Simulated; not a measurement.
**What strain does to CsH (rocksalt)**

CsH in the rocksalt structure, relaxed with r2SCAN. The symmetry is Fm-3m (No. 225, cubic); a = 6.379 Å in the conventional setting, 32.44 Å³ an atom. Cs is surrounded by 6 H at 3.19 Å; H is surrounded by 6 Cs at 3.19 Å.

The axes x, y and z are those of this cell:
```yaml
crystal:
  lattice:
    - [0.00000, 3.18927, 3.18927]
    - [3.18927, 0.00000, 3.18927]
    - [3.18927, 3.18927, 0.00000]
  atoms:
    - { symbol: Cs, position: [0.00000, 0.00000, 0.00000] }
    - { symbol: H, position: [0.50000, 0.50000, 0.50000] }
```

Unstrained: PBE gives a direct gap of 2.332 eV at L. r2SCAN gives a direct gap of 2.682 eV at L. HSE06 gives a direct gap of 3.261 eV at L. Meshes: PBE 8×8×8, r2SCAN 8×8×8, HSE06 6×6×6. Strains are changes of length per length. After each strain the atoms were relaxed again with r2SCAN within the symmetry that the strain leaves, so tilts or polar shifts that break it weren't tested; points keep the names that they have in the unstrained zone. No spin polarisation and no zero-point or thermal motion.

Changes of the least gap in eV (an overlap counts as a negative gap):
```tsv
strain	volume change (%)	space group	PBE	r2SCAN	HSE06	energy rise, r2SCAN (meV/atom)
uniaxial -0.64 % along x	-0.6	I4/mmm	-0.008	-0.007	-0.007	0.1
uniaxial -1.87 % along [111]	-1.9	R-3m	-0.033	-0.030	-0.031	0.6
uniaxial +3.69 % along z	+3.7	I4/mmm	+0.031	+0.031	+0.026	2.9
```

Uniaxial -0.64 % along x, other directions held. HSE06: the gap goes from 3.261 to 3.254 eV (-0.007 eV). Stress change with r2SCAN, compression positive: xx +0.16, yy +0.01, zz +0.01 GPa.

Uniaxial -1.87 % along [111], other directions held. HSE06: the gap goes from 3.261 to 3.230 eV (-0.031 eV); the edges move from L to L → L [(0, 0, 1/2)]; least and direct gap lie within 0.04 eV, so its kind isn't settled. Stress change with r2SCAN, compression positive: xx +0.19, yy +0.19, zz +0.19, xy +0.05, xz +0.05, yz +0.05 GPa.

Uniaxial +3.69 % along z, other directions held. HSE06: the gap goes from 3.261 to 3.287 eV (+0.026 eV). Stress change with r2SCAN, compression positive: xx -0.08, yy -0.08, zz -0.73 GPa.

Spin-orbit coupling is left out.

The meshes of the hybrids are coarse, so their gaps aren't converged to the digits shown.

Wall time of the runs with 2 atoms in the input: PBE single point (4 runs), 0.72 to 1.5 s each; r2SCAN single point (4 runs), 1.9 to 4.5 s each; HSE06 single point (4 runs), 27 to 97 s each. They ran on 2 to 4 threads of Arm Neoverse N1 (where recorded). Launch command of the longest: `dft run input.yaml --threads 2 --pin off --max-ram 2211MiB --backend cpu --events-out ev --progress --plain --runs-dir out`. This isn't a like-for-like benchmark. Some hosts were shared with other jobs. The program was a development build.
